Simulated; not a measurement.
Level of theory: DFT PBE, scalar-relativistic, plane waves, PAW. Settings: cutoff 420 eV, Γ-centred meshes spaced at most about 0.3 Å⁻¹, and about 0.25 Å⁻¹ or finer for metals (2π included), Gaussian smearing. No spin polarisation.

All energies are static (0 K, no zero-point motion).

Question: Which of these relaxed structures of Li2HRh2 is the lowest in energy?
1.

```
Li H Rh
1.0
     5.19113    0.00000    0.00000
     0.00000    5.19113    0.00000
     0.00000    0.00000    4.41848
Li H Rh
4 2 4
Direct
  0.16365 0.66365 0.50000
  0.83635 0.33635 0.50000
  0.33635 0.16365 0.50000
  0.66365 0.83635 0.50000
  0.50000 0.50000 0.00000
  0.00000 0.00000 0.00000
  0.67990 0.17990 0.00000
  0.32010 0.82010 0.00000
  0.82010 0.67990 0.00000
  0.17990 0.32010 0.00000
```

2.

```
Li H Rh
1.0
     2.84694    0.00000    0.00000
    -1.42347    2.46552    0.00000
     0.00000    0.00000   17.03505
Li H Rh
4 2 4
Direct
  0.66667 0.33333 0.37664
  0.33333 0.66667 0.87664
  0.33333 0.66667 0.62336
  0.66667 0.33333 0.12336
  0.00000 0.00000 0.75000
  0.00000 0.00000 0.25000
  0.33333 0.66667 0.25000
  0.00000 0.00000 0.00000
  0.00000 0.00000 0.50000
  0.66667 0.33333 0.75000
```

Answer: 2. The other, cell 1, lies 12 meV/atom higher. Forms: cell 2 P6_3/mmc; cell 1 P4/mbm. Counting Li or Rh atoms around H (for each partner element, those within 1.25 times its shortest distance or 1.15 times the sum of covalent radii, where it is the nearest in units of that sum or under 1.3): cell 2 has H 3; cell 1 has H 4. Both come from invented guesses. The lowest form computed isn't among them: it has space group P-3m1 (No. 164), 11.4 Å³/atom and lies 21 meV/atom below the best shown.

The k mesh leaves some 4 meV/atom of noise in the energy of each metallic cell. With hydrogen, zero-point motion can shift such differences by 10 meV/atom or more. Cells relaxed within their symmetry can be saddle points. Some structure types and database cells were kept out of the candidates from the start, so a known form may be missing.
